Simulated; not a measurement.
Hf₃NbO: competing structures

Computed with DFT PBE, scalar-relativistic, plane waves, PAW. Settings: cutoff 420 eV, Γ-centred meshes spaced at most about 0.3 Å⁻¹, and about 0.25 Å⁻¹ or finer for metals (2π included), Gaussian smearing. No spin polarisation.

The zero of energy is the elements' standard structures at the same level (O₂ as a molecule); no fitted shifts are applied.

These are static total energies at zero pressure. Only the structures computed here compete, so a lower one can exist. These runs have no spin–orbit coupling, which can matter for Hf. A magnetic state wasn't ruled out in cells without spin, among them Pm-3m at 17.7 Å³/atom, P4/mmm, P-62m, R-3m, Pm-3m at 25.6 Å³/atom.

Invented guesses were relaxed alike, and ends that match in structure were merged. ΔE counts from the first row. Coordination counts Hf or Nb atoms around O (for each partner element, those within 1.25 times its shortest distance or 1.15 times the sum of covalent radii, where it is the nearest in units of that sum or under 1.3; the shortest distance is added where it is long for a bond). The ends were matched against large subsets of the Crystallography Open Database and the Materials Project, so a missing match doesn't prove that a structure is unreported.

```
#         reached from             type and space group  atoms  Å³/atom     coordination  ΔE (meV/atom)  gap on mesh (eV)  in databases                                           checks
1  Mg3SbN type (Pm-3m)  antiperovskite, Pm-3m (No. 221)      5     17.7              O 6              0              0.00      no match  imaginary modes on a 2×2×2 q mesh (to 34i cm⁻¹)
2          random cell                 P4/mmm (No. 123)      5     17.4              O 6             69              0.00      no match                                                -
3          random cell                  P-62m (No. 189)      5     22.4              O 5            992              0.00      no match                                                -
4          random cell                   R-3m (No. 166)      5     24.7              O 6           2113              0.00      no match                                                -
5  ZnAgF3 type (Pm-3m)  antiperovskite, Pm-3m (No. 221)      5     25.6  O 12 from 3.6 Å           2377              0.00      no match                                                -
```

The lowest: Space group Pm-3m (No. 221), cubic, a = 4.460 Å. Hf has 2 O at 2.23 Å, 4 Nb at 3.15 Å and 8 Hf at 3.15 Å; Nb has 12 Hf at 3.15 Å; O is surrounded by 6 Hf at 2.23 Å. Its energy over the elements is −0.97 eV/atom. It lies below the elements, which doesn't yet make it stable against other compounds or structures. An observed structure of this formula, if there is one, may be missing.

```
Hf Nb O
1.0
     4.46040    0.00000    0.00000
     0.00000    4.46040    0.00000
     0.00000    0.00000    4.46040
Hf Nb O
3 1 1
Direct
  0.00000 0.50000 0.50000
  0.50000 0.00000 0.50000
  0.50000 0.50000 0.00000
  0.00000 0.00000 0.00000
  0.50000 0.50000 0.50000
```

The second: Space group P4/mmm (No. 123), tetragonal, a = 3.354 Å, c = 7.746 Å. Around Hf on a site of symmetry 4mm lie 1 O at 2.21 Å, 4 Nb at 2.89 Å and 9 Hf at 3.24–3.35 Å; Hf on a site of symmetry 4/mmm has 4 O at 2.37 Å and 12 Hf at 3.24–3.35 Å; Nb has 8 Hf at 2.89 Å and 4 Nb at 3.35 Å; O is surrounded by 2 Hf at 2.21 Å and 4 Hf at 2.37 Å. Counting Hf or Nb atoms around O, the first and the second both have O 6. Cells relaxed within their symmetry can be saddle points. Some candidate types were left out of the draw beforehand, so a known form may be missing.
